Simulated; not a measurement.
K2Se built on the antifluorite prototype, relaxed with r2SCAN, was run in a plane-wave code under altered settings. All numbers are computed, without spin polarisation but where a row says otherwise.

```xyz
3
Lattice="0.0000 3.8405 3.8405 3.8405 0.0000 3.8405 3.8405 3.8405 0.0000" Properties=species:S:1:pos:R:3 pbc="T T T"
Se    0.0000    0.0000    0.0000
K     1.9202    1.9202    1.9202
K     5.7607    5.7607    5.7607
```

The base run's other keys:
```yaml
kpoints:
  mp_grid: { grid: [4, 4, 4] }
hamiltonian:
  xc: hse06
scf:
  occupations: { method: fixed }
  n_extra_bands: 4
```

It takes 14 iterations with 2229 plane waves at 420 eV and 8 k points, and leaves a mean stress of +0.15 GPa. The gap over this mesh is 3.008 eV. It ran on 4 threads of Arm Neoverse N1, on a shared host.

Outcomes, with energy and stress as changes against the base:
```
                                     setting    outcome  ΔF (meV/atom)  Δ mean stress (GPa)  gap on the mesh (eV)  iterations  wall time
    PBE hybrid, exx coeff 0.3, omega 0.3 1/Å  converged              –                  0.0                 2.954          14       21 s
    PBE hybrid, exx coeff 1.0, omega 0.5 1/Å  converged              –                 -0.5                 3.814          17       26 s
    PBE hybrid, exx coeff 0.1, omega 0.1 1/Å  converged              –                 +0.2                 2.607          10       20 s
PBE hybrid, exx coeff 0.15, omega 0.2078 1/Å  converged              –                 +0.1                 2.657          11       20 s
                          scf.mixing.ndim: 1  converged            0.0                  0.0                 3.008          15       21 s
```
A dash marks a value that wasn't obtained or can't be compared. Stress is positive in compression. The base took 21 s.

- PBE hybrid, exx coeff 0.3, omega 0.3 1/Å. That is 30 % exact exchange, screened with ω = 0.3 1/Å, against HSE06's 25 % screened at 0.208 1/Å. The mean stress moves by 0.0 GPa and the gap on the mesh by -0.054 eV (to 2.954). Totals of different functionals aren't comparable.
- PBE hybrid, exx coeff 1.0, omega 0.5 1/Å. That is 100 % exact exchange, screened with ω = 0.5 1/Å, against HSE06's 25 % screened at 0.208 1/Å. The mean stress moves by -0.5 GPa and the gap on the mesh by +0.806 eV (to 3.814). Totals of different functionals aren't comparable.
- PBE hybrid, exx coeff 0.1, omega 0.1 1/Å. That is 10 % exact exchange, screened with ω = 0.1 1/Å, against HSE06's 25 % screened at 0.208 1/Å. The mean stress moves by +0.2 GPa and the gap on the mesh by -0.401 eV (to 2.607). Totals of different functionals aren't comparable. The program warns that on this mesh the truncation of the exchange isn't bounded, so part of the change can be an error of the mesh.
- PBE hybrid, exx coeff 0.15, omega 0.2078 1/Å. That is 15 % exact exchange, screened with ω = 0.2078 1/Å, against HSE06's 25 % screened at 0.208 1/Å. The mean stress moves by +0.1 GPa and the gap on the mesh by -0.351 eV (to 2.657). Totals of different functionals aren't comparable.

Within 1 meV an atom, 0.1 GPa and 0.005 eV of the base stay: scf.mixing.ndim: 1.

Spin-orbit coupling is left out.

The stress of a hybrid is loosely converged in these runs.

The meshes of the hybrids are coarse, so their gaps aren't converged to the digits shown.
